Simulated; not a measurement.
Strain and the gap of HfS₂ (CdI2 type)

HfS₂ in the CdI2 structure, relaxed with r2SCAN+rVV10. The symmetry is P-3m1 (No. 164, trigonal); a = 3.630 Å, c = 5.878 Å in the conventional setting, 22.36 Å³ an atom. Around Hf lie 6 S at 2.54 Å; around S lie 3 Hf at 2.54 Å.

The axes x, y and z are those of this cell:
```xyz
3
Lattice="3.6303 0.0000 0.0000 -1.8151 3.1439 0.0000 0.0000 0.0000 5.8784" Properties=species:S:1:pos:R:3 pbc="T T T"
Hf    0.0000    0.0000    0.0000
S     0.0000    2.0960    1.4380
S     1.8151    1.0480    4.4403
```

Unstrained: The PBE gap is indirect, 1.027 eV (k = (-0.083, 0.003, 0.003) to L), below the direct gap of 1.893 eV at k = (0, 1/4, 1/4). r2SCAN gives an indirect gap of 1.345 eV, from k = (-0.083, 0.003, 0.003) to L; the least direct gap is 2.241 eV at k = (0, 1/4, 1/4). With HSE06 the valence top lies at k = (-0.083, 0.003, 0.003) and the conduction bottom at L, 1.851 eV higher; the smallest vertical gap, at k = (0, 1/4, 1/4), is 2.821 eV. Meshes: PBE 12×12×4, r2SCAN 12×12×4, HSE06 6×6×4. Strains are changes of length per length, and xy shears are angles. After each strain the atoms were relaxed again with r2SCAN+rVV10 within the symmetry that the strain leaves, so tilts or polar shifts that break it weren't tested; points keep the names that they have in the unstrained zone. Calculated for a static, non-magnetic cell.

Changes of the least gap in eV (an overlap counts as a negative gap):
```
                                                      strain  volume change (%)  space group     PBE  r2SCAN   HSE06
                            isotropic -4.0 % on every length              -11.5        P-3m1  -0.574  -0.591  -0.660
                                     uniaxial +1.0 % along z               +1.0        P-3m1  +0.043  +0.045  +0.047
                 xy shear, engineering strain (angle) +3.0 %                0.0          P-1  -0.051  -0.056  -0.060
                            isotropic +4.0 % on every length              +12.5        P-3m1  +0.363  +0.373  +0.411
epitaxial -5.0 % in the xy plane, free normal strain +1.99 %               -8.0        P-3m1  -0.671  -0.682  -0.759
```

Isotropic -4.0 % on every length. HSE06: the gap goes from 1.851 to 1.191 eV (-0.660 eV); the edges go from (-0.083, 0.003, 0.003) → L to Γ → L. Stress change with PBE, compression positive: xx +9.11, yy +9.11, zz +4.13 GPa.

Uniaxial +1.0 % along z, other directions held. HSE06: the gap goes from 1.851 to 1.898 eV (+0.047 eV); the edges go from (-0.083, 0.003, 0.003) → L to (-0.109, 0.052, 0) → L. Stress change with PBE, compression positive: xx -0.08, yy -0.08, zz -0.31 GPa.

Xy shear, engineering strain (angle) +3.0 %. HSE06: the gap goes from 1.851 to 1.791 eV (-0.060 eV); the edges go from (-0.083, 0.003, 0.003) → L to (-0.073, 0.099, 0) → L. Stress change with PBE, compression positive: xx 0.00, yy +0.08, zz 0.00, xy -1.71, xz +0.13 GPa.

Isotropic +4.0 % on every length. HSE06: the gap goes from 1.851 to 2.262 eV (+0.411 eV); the edges go from (-0.083, 0.003, 0.003) → L to Γ–K (0.22) → L. Stress change with PBE, compression positive: xx -5.89, yy -5.89, zz -1.66 GPa.

Epitaxial -5.0 % in the xy plane, free normal strain +1.99 %. HSE06: the gap goes from 1.851 to 1.092 eV (-0.759 eV); the edges go from (-0.083, 0.003, 0.003) → L to Γ → L. Stress change with PBE, compression positive: xx +10.12, yy +10.12, zz +0.65 GPa.

Spin-orbit coupling is left out, which matters wherever the heavy atoms make up the band edges.

Where an edge lies off the special points, it is a point of the mesh or the k point where a search put PBE's edge or least direct gap, reused for the other functionals, whose own edges may lie a little apart.

Coordinates of k points refer to the reciprocal vectors of the primitive cell of the runs.

The meshes of the hybrids are coarse, so their gaps aren't converged to the digits shown.

Wall times with 3 atoms in the input: PBE single point (6 runs), 4.2 to 16 s each; r2SCAN single point (6 runs), 8.1 to 35 s each; HSE06 single point (6 runs), 2.1 to 4.3 min each. They ran on 4 threads of Intel Xeon at 2.5 GHz (Skylake/Cascade Lake). Launch command: `dft run input.yaml --threads 4 --pin off --max-ram 4608MiB --backend cpu --events-out ev --progress --plain --runs-dir out`. The times give a sense of scale, and aren't a controlled comparison. The hosts were shared, so the times are rough. The program was a development build.
